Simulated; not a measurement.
# In2PN (ordering on wurtzite) by several functionals

All numbers come from a PAW code. No magnetic order. The prototype was imposed, so other structures may be more stable.

The cell is In2PN as one 8-atom ordering (P3m1) on the wurtzite lattice; cell and atoms were relaxed with r2SCAN. It is trigonal, P3m1 (No. 156); a = 3.854 Å, c = 12.633 Å in the conventional setting, 20.31 Å³ an atom. Around N lie 4 In at 2.15–2.29 Å; around P lie 4 In at 2.46–2.53 Å; around N lie 4 In at 2.18–2.29 Å; around P lie 4 In at 2.46–2.57 Å; around In lie 4 N at 2.15–2.29 Å; around In lie 4 P at 2.46–2.53 Å; around In lie 1 N at 2.18 Å and 3 P at 2.46 Å; around In lie 3 N at 2.29 Å and 1 P at 2.57 Å.

```yaml
crystal:
  lattice:
    - [3.85410, 0.00000, 0.00000]
    - [-1.92705, 3.33775, 0.00000]
    - [0.00000, 0.00000, 12.63318]
  atoms:
    - { symbol: N, position: [0.66667, 0.33333, 0.98348] }
    - { symbol: P, position: [0.66667, 0.33333, 0.51408] }
    - { symbol: N, position: [0.33333, 0.66667, 0.77046] }
    - { symbol: P, position: [0.33333, 0.66667, 0.23028] }
    - { symbol: In, position: [0.66667, 0.33333, 0.81297] }
    - { symbol: In, position: [0.66667, 0.33333, 0.31366] }
    - { symbol: In, position: [0.33333, 0.66667, 0.59802] }
    - { symbol: In, position: [0.33333, 0.66667, 0.02704] }
```

Relaxed lattice by functional, symmetry kept:
```csv
functional,k mesh,a (Å),c (Å),volume (Å³/atom)
PBE,12×12×2,3.891,12.768,20.92
r2SCAN,12×12×2,3.854,12.633,20.31
```

Gaps on the r2SCAN cell, each the least over its mesh and the special points:
```csv
level,k mesh,gap (eV),kind,edges,least direct gap (eV),rough cost
PBE,12×12×2,none (overlap 0.23),–,–,–,30 core-seconds
PBE+SOC,12×12×2,none (overlap 0.20),–,–,–,2.3 core-minutes
r2SCAN,12×12×2,none (overlap 0.15),–,–,–,30 core-seconds
```
All runs use a smearing of 0.02 eV.
Wave cutoffs: 420 eV, 500 eV (r2SCAN).
Points off the special ones are mesh points or PBE's searched band edges, reused at the other levels.
Costs come from shared machines and give only the order; PBE's includes the band path. The runs had 4 threads of Intel(R) Xeon(R) 6975P-C (Granite Rapids), with other jobs on the host.

With r2SCAN the bands overlap by 0.15 eV (counted from 1, band 36 peaks at Γ and band 37 bottoms out at K–Γ (0.80 of the way from K)): no gap. PBE+SOC gives no gap: the lowest nominally empty band dips 0.20 eV below the top of the last filled one (its bottom at K–Γ (0.80 of the way from K), the top at Γ), so the cell is a metal or semimetal at this level.

No level opens a gap, but no hybrid is among them, and semilocal functionals can close a real gap.

Only the levels marked +SOC include spin-orbit coupling.
